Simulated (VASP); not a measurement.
# KBr: relaxation of the cell

KBr, Fm-3m (no. 225), 2 atoms in the cell. PBE; PAW potentials Br, K_sv (PBE set).

The cell is changed on purpose: volume scaled by 0.95.

What the run is for: cell; Relaxation passes: 3.

## Input

INCAR.step1:
```
SYSTEM = KBr
GGA      = PE             ! functional
ISMEAR   = 0              ! smearing method
SIGMA    = 0.03           ! smearing width, eV
LWAVE    = .FALSE.        ! write WAVECAR
LCHARG   = .FALSE.        ! write CHGCAR
NSW      = 80             ! ionic steps
PREC     = Accurate       ! precision mode
LASPH    = .TRUE.         ! aspherical terms in the spheres
LREAL    = .FALSE.        ! projectors in reciprocal space
ALGO     = Normal         ! electronic algorithm
EDIFF    = 1E-7           ! SCF threshold, eV
NELM     = 120            ! most SCF steps
GGA_COMPAT= .FALSE.      
IBRION   = 2              ! ionic algorithm
ISIF     = 3              ! what is computed and relaxed
EDIFFG   = -0.002         ! ionic threshold
NELMIN   = 4            
ENCUT    = 690            ! plane-wave cutoff, eV
EFERMI   = MIDGAP       
POTIM    = 0.5            ! step
```

INCAR.step4, as INCAR.step1 but for:
```
- NSW = 80
- IBRION = 2
- ISIF = 3
- EDIFFG = -0.002
- NELMIN = 4
- POTIM = 0.5
+ ISIF = 2
```

KPOINTS:
```
Automatic mesh
0
Gamma
  7 7 7
  0 0 0
```

POSCAR.step1:
```
KBr
1.0
    0.0000000000      3.2440569892      3.2440569892
    3.2440569892      0.0000000000      3.2440569892
    3.2440569892      3.2440569892      0.0000000000
Br K
1 1
Direct
    0.5000000000      0.5000000000      0.5000000000
    0.0000000000      0.0000000000      0.0000000000
```

Commands (each step's output is kept before the next begins):
```
cat potpaw_PBE.64/Br/POTCAR potpaw_PBE.64/K_sv/POTCAR > POTCAR
cp INCAR.step1 INCAR
cp POSCAR.step1 POSCAR
mpirun -np 1 vasp_std > vasp.out
cp CONTCAR POSCAR
mpirun -np 1 vasp_std > vasp.out
cp CONTCAR POSCAR
mpirun -np 1 vasp_std > vasp.out
cp CONTCAR POSCAR
cp INCAR.step4 INCAR
mpirun -np 1 vasp_std > vasp.out
```

## Result

- Volume (A^3): 75.623
- Pressure left (GPa): -0.01
- Ionic steps: 7
- SCF steps in all: 92

Ionic steps (each pass sets up its plane waves anew for its first cell):

| Pass | Step | Energy (eV) | Volume (A^3/atom) | Pressure (GPa) | SCF steps |
|---|---|---|---|---|---|
| 1 | 1 | -6.18728 | 34.1402 | 1.75 | 15 |
| 1 | 2 | -6.21571 | 36.0152 | 0.73 | 11 |
| 1 | 3 | -6.22313 | 38.1819 | -0.13 | 11 |
| 1 | 4 | -6.22345 | 37.8255 | -0.00 | 7 |
| 2 | 5 | -6.22365 | 37.8255 | -0.01 | 14 |
| 2 | 6 | -6.22365 | 37.8117 | -0.00 | 6 |
| 3 | 7 | -6.22365 | 37.8117 | -0.01 | 14 |

The volume after each pass is 37.8255, 37.8117, 37.8117 A^3/atom.

VASP 6.6.1 took 207 s on 1 core (Intel Xeon Platinum 8259CL @ 2.50GHz (Skylake/Cascade Lake)), a shared host.
